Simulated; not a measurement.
Structures of Tl$_{2}$SiF$_{6}$: which is lowest?

Plane-wave DFT with scalar-relativistic PAW potentials, cutoff 420 eV, Γ-centred meshes chosen by cell and gap, Gaussian smearing with energies taken to zero width. Every cell was relaxed (cell and atoms) in a run of its own, within the symmetry of its start. Functional: PBE.

Relaxed structures (starts from databases or built by putting these elements on another compound's sites):
A. Fm-3m, 9 atoms in the computed cell, a = 8.681 Å; sites (symmetry × multiplicity) Tl -43m × 8, Si m-3m × 4, F 4m.m × 24; start: built
B. P-31m, 9 atoms in the computed cell, a = 6.124 Å, c = 4.997 Å; sites (symmetry × multiplicity) Tl 3.2 × 2, Si -3.m × 1, F ..m × 6; start: built
C. P-62m, 9 atoms in the computed cell, a = 6.661 Å, c = 4.022 Å; sites (symmetry × multiplicity) Tl -6.. × 2, Si -62m × 1, F m2m × 3 + m2m × 3; start: built

**Question.** Rank them by energy. Could pressure change the order?

**Answer.**
| structure | group | E − E(lowest) (meV/atom) | V (Å³/atom) | gap on mesh (eV) |
| --- | --- | --- | --- | --- |
| A | Fm-3m | 0.0 | 18.17 | 5.00 |
| B | P-31m | 60 | 18.03 | 3.56 |
| C | P-62m | 553 | 17.17 | 2.15 |

A is lowest, 60 meV/atom under B. C is denser by 1.00 Å³/atom, so pressure favours it: ΔE/ΔV, with ΔE in eV and 1 eV/Å³ = 160.2 GPa, gives about 89 GPa for equal enthalpy if both cells were rigid; at such pressures compression changes ΔV much, so this is a scale only. Other structures may lie lower than all of these, and vibrations aren't counted.

Spin-orbit coupling is left out, which matters for the bands of heavy elements. For Tl, Pb and Bi spin-orbit coupling shifts energies too.

Cost: 3 timed runs behind this (PBE cell relaxation; inputs of 9 atoms) needed 37 s to 2.4 min of wall time each, on one thread of Arm Neoverse V1. Launch command: `dft run input.yaml --threads 1 --pin off --max-ram 2560MiB --backend cpu --events-out ev --progress --plain --runs-dir out`. The hosts were shared with other jobs. The program was a development build.
